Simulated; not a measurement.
# Impurities on the Al site of zincblende AlN

Calculated with an electronic-structure code (density functional theory, PAW, plane waves); no spin–orbit coupling unless a column names it. One impurity in a supercell of 64 atoms, the single k point (¼, ¼, ¼) without its symmetry partners; each charge state relaxed with PBEsol, HSE06 on those atoms; monopole and alignment terms included (assumed dielectric constant 8.5). Levels count from the host's valence top; its HSE06 gap is 4.55 eV. The valence top and gap of the host come from its small cell on a dense mesh, with the band extrema sought between the mesh points, lined up by the mean potential. Formation energies are for the neutral cell against the elements.

```
impurity   charges by HSE06                                                      PBEsol levels (eV)                                     HSE06 levels (eV)  HSE06 formation energy, q = 0 (eV)
      Bi      +2, +1, 0, −1                                 (+2/+1) 1.43; (+1/0) 2.20; (0/−1) 3.90*                (+2/+1) 2.32; (+1/0) 3.18; (0/−1) 4.86                                7.95
      Mn      +4, +1, 0, −1  (+4/+3) -1.07§; (+3/+2) -0.75§; (+2/+1) 0.98; (+1/0) 1.50; (0/−1) 2.12                                                     ?                                   ?
      Mo  +3, +2, +1, 0, −1                   (+3/+2) 0.93; (+2/+1) 1.54; (+1/0) 2.84; (0/−1) 3.75*  (+3/+2) 1.34; (+2/+1) 1.96; (+1/0) 3.65; (0/−1) 5.21                                5.29
      Nb      +2, +1, 0, −1                               (+2/+1) 2.49*; (+1/0) 3.10*; (0/−1) 3.66*                (+2/+1) 3.16; (+1/0) 4.17; (0/−1) 4.52                                4.47
      Sb      +2, +1, 0, −1                                 (+2/+1) 2.44; (+1/0) 2.49; (0/−1) 3.93*                (+2/+1) 3.42; (+1/0) 3.51; (0/−1) 4.94                                7.23
```

The PBEsol gap is 3.19 eV. † a charge between the two is missing here: a level only if that charge is never the lowest. § an open d shell whose lowest run started at low spin or without spin. * one of the states holds its charge in a band of the host.

Question: Estimate what HSE06 gives for Mn.

Answer: In the rows shown HSE06 puts a level 0.89 eV above PBEsol on average (from 0.41 to 1.46). The runs gave: levels (+4/+1) -0.49†§; (+1/0) 1.57; (0/−1) 2.38 eV; formation energy 2.49 eV.

Question: Marked levels aside, and among the charges listed, which impurities put an HSE06 level deep in the gap, over 0.25 eV from both edges?

Answer: Bi (+2/+1) at 2.32 eV, Bi (+1/0) at 3.18 eV, Mn (+1/0) at 1.57 eV, Mn (0/−1) at 2.38 eV, Mo (+3/+2) at 1.34 eV, Mo (+2/+1) at 1.96 eV, Mo (+1/0) at 3.65 eV, Nb (+2/+1) at 3.16 eV, Nb (+1/0) at 4.17 eV, Sb (+2/+1) at 3.42 eV, Sb (+1/0) at 3.51 eV. A missing neighbouring charge can remove a level.

Question: Which neutral impurity costs least, and which most, against the elements?

Answer: Mn least (2.49 eV), Bi most (7.95 eV). Growth conditions shift each value by chemical potentials that competing compounds bound.

Levels near an edge or beyond it may be shallow or unbound states, which a cell of this size at one k point can't place; PBEsol levels can also lie there because its gap is too small. HSE06 on PBEsol atoms lacks the distortion that can trap a hole or an electron here. States run without spin whose shell looked open are left out.

On a trivalent site, neutral Sb and Bi keep an s² lone pair, and their two donor levels mark its removal. Both lie lower for Bi, as expected from the relativistic stabilisation of its 6s shell, which makes the pentavalent state harder to reach. Between Nb and Mo, the (+2/+1) and (+1/0) levels fall as the greater nuclear charge binds the 4d electrons more tightly. Mn can also take an electron near mid-gap, at 2.38 eV, which formally completes a half-filled d⁵ shell. Its HSE06 levels rise less from PBEsol than those of the other impurities, probably because exact exchange also binds the compact 3d shell more strongly.

The high cost of Sb and Bi suggests a poor fit of large lone-pair cations on a small Al site, together with weak bonds to nitrogen. For Mo and Nb, part of the cost probably reflects the strong cohesion of the elemental metals, so the energies don't rank the impurity–nitrogen bonds directly.

Run times: 74 of the runs behind this needed 0.7 s to 5.3 min of wall time each (median 20 s), on 2 to 8 threads of Arm Neoverse V2 (where recorded), plus one NVIDIA GB200 or GB300 GPU for 26 of the runs. For example: PBEsol single point (9 runs), 0.7 to 13 s each on 2 to 8 threads, plus one NVIDIA GB300 GPU for 4 of the runs; PBEsol relaxation (22 runs, 64 atoms), 3.8 s to 2.5 min each on 7 to 8 threads, plus one NVIDIA GB200 GPU for 5 of the runs; HSE06 single point (30 runs), 6.2 s to 5.3 min each on 2 to 8 threads, plus one NVIDIA GB200 or GB300 GPU for 10 of the runs. Launch command of the longest: `dft run in.yaml --threads 7 --pin off --max-ram 13300MiB --runs-dir r --events-out ev --progress --plain`. The times give a sense of scale, and aren't a controlled comparison. Some machines were shared with other jobs. The program was a development build.
